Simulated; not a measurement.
CuO under changes of volume

One of the cells (9.643 Å³/atom); the others are scaled copies at fixed shape and fractional positions:

```
CELL_PARAMETERS angstrom
2.83633 0.00000 0.00000
-1.41816 2.45633 0.00000
0.00000 0.00000 2.76811
ATOMIC_POSITIONS crystal
Cu 0.00000 0.00000 0.00000
O 0.66667 0.33333 0.50000
```

Measurements of this composition are mostly on another form, of space group No. 15.

| Item | Value |
| --- | --- |
| Program | unnamed code |
| Functional | PBE |
| Potentials or basis | built-in PAW |
| Cutoff | 420 eV (not typed: the program's choice for these potentials) |
| k mesh | 11 × 11 × 10 |
| Occupations | fermi-dirac, width 0.05 eV |
| Spin | no spin polarisation |

| volume (Å³/atom) | energy over the lowest point (meV/atom) | pressure (GPa) |
| --- | --- | --- |
| 9.064 | 18.40 | 11.5 |
| 9.257 | 7.37 | 7.0 |
| 9.450 | ? | ? |
| 9.643 | 0.00 | -0.5 |
| 9.836 | 2.67 | -3.7 |
| 10.028 | 8.88 | -6.5 |
| 10.221 | 18.35 | -9.0 |

Q: What does the run at 9.450 Å³/atom give?

A: Energy over the lowest point 1.41 meV/atom; pressure 3.1 GPa.

Worked out: A Birch-Murnaghan fit of order 3 (a polynomial in V^(-2/3)) to the other rows has its minimum at 9.61 Å³/atom with B0 = V·E''(V) = 171 GPa and B' = 4.7 at fixed shape and positions, which overstates the stiffness. It gives 1.42 meV/atom at 9.450 Å³/atom, against the run's 1.41, and -dE/dV = 3.0 GPa, against 3.1.

Energies are extrapolated to zero smearing.

Caveats: an odd number of electrons without spin polarisation forces a metal; a magnetic or distorted state may lie lower; the run has no spin polarisation.

Run times: 7 timed runs behind this (PBE single point; inputs of 2 atoms) needed 0.62 to 0.85 s of wall time each (median 0.64 s), on 2 threads of AMD EPYC 9R45 (Zen 5). Launch command: `dft run input.yaml --threads 2 --pin off --max-ram 5120MiB --backend cpu --events-out ev --progress --plain --runs-dir out`. The hosts were shared, so the times are rough. The program was a development build.
